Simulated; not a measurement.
**ThSi2 (I4_1/amd): zero-pressure volume and bulk modulus with BLYP + D3(BJ)**

The task here is to estimate one member of a computed series from the others.

Computed with an electronic-structure code (DFT BLYP + D3(BJ), scalar-relativistic, plane waves, PAW, unless a step's input says otherwise).

7 further runs of the same task are left out: 7 set aside as unsound or not needed.

## The structure to begin with

Symmetry: I4_1/amd, No. 141, tetragonal system. Conventional cell: a = 4.119 Å, b = 4.119 Å, c = 14.395 Å, α = 90.00°, β = 90.00°, γ = 90.00°. Around Th (site symmetry -4m2) lie 12 Si at 3.15 to 3.16 Å. Si (site symmetry 2mm) has 3 Si at 2.39 to 2.40 Å and 6 Th at 3.15 to 3.16 Å as nearest neighbours.

As a file:

```xyz
6
Lattice="-2.0595 2.0595 7.1977 2.0595 -2.0595 7.1977 2.0595 2.0595 -7.1977" Properties=species:S:1:pos:R:3 pbc="T T T"
Th    0.0000    0.0000    0.0000
Th    0.0000    2.0595    3.5988
Si    0.0000    0.0000    6.0001
Si    2.0595    0.0000    2.4013
Si    2.0595    0.0000    4.7964
Si    0.0000    0.0000    8.3952
```

At PBE, an earlier run found 1.11 GPa for this cell of 20.352 Å³/atom (8×8×8 mesh), a metal on this mesh.

Set-up of the first run:

File input.yaml:

```yaml
crystal:
  lattice:
    - [-2.0594592618, 2.0594592618, 7.1976701773]
    - [2.0594592618, -2.0594592618, 7.1976701773]
    - [2.0594592618, 2.0594592618, -7.1976701773]
  atoms:
    - { symbol: Th, position: [0.0, 0.0, 0.0] }
    - { symbol: Th, position: [0.75, 0.25, 0.5] }
    - { symbol: Si, position: [0.4168105008, 0.4168105008, 0.0] }
    - { symbol: Si, position: [0.1668105008, 0.6668105008, 0.5] }
    - { symbol: Si, position: [0.3331894992, 0.8331894992, 0.5] }
    - { symbol: Si, position: [0.5831894992, 0.5831894992, 0.0] }
basis:
  ecutwfc: 420
  ecutrho_ratio: 4
kpoints:
  mp_grid: { grid: [8, 8, 8] }
hamiltonian:
  xc: blyp
  dispersion: d3bj
scf:
  occupations: { method: gaussian, width: 0.05 }
output:
  forces: true
  stress: true
  eigenvalues: true
relax:
  f_tol: 0.02
  max_steps: 40
  cell: { stress_tol: 0.2, fix: [volume] }
```

On the command line:

```console
> dft run input.yaml --threads 8 --pin off --max-ram 12288MiB --backend cpu --events-out ev --progress --plain --runs-dir out
```

Among the steps run: At the given cell; Stepping to 20.127 Å³/atom; Stepping to 20.034 Å³/atom; Volume × 0.98 of the new zero; Volume × 1.02 of the new zero; Volume × 1.04 of the new zero; Volume × 1.06 of the new zero.

One of the session's tables, all rows but one given; the rest of the session is left out.

It belongs to the step «Energy and pressure against volume». 

| volume (Å³/atom) | energy (meV/atom) | pressure (GPa) |
| --- | --- | --- |
| 19.633 | 2.84 | 2.31 |
| 20.034 | 0.00 | 0.00 |
| 20.435 | ? | ? |
| 20.835 | 10.33 | -3.91 |
| 21.236 | 22.22 | -5.49 |

Estimate the missing values for volume (Å³/atom) = 20.435.

Worked estimate for «energy (meV/atom)». A straight line through the neighbours (20.034, 0.00) and (20.835, 10.33) gives 0.00 + (10.33 − 0.00) × (20.435 − 20.034) / (20.835 − 20.034) = 5.17; a parabola fitted to 4 rows on both sides gives 2.72.

**Answer.** energy (meV/atom): 2.70; pressure (GPa): -2.07. In «energy (meV/atom)» the line misses by +2.47 and the parabola by +0.02.

Timing: 8 of the runs behind this (inputs of 6 atoms) took 4.1 to 8.3 s of wall time each (median 6.6 s), on 8 threads of Arm Neoverse V1. Of these: PBE fixed-volume relaxation, 7.8 s. The hosts were shared, and the program was a development build.
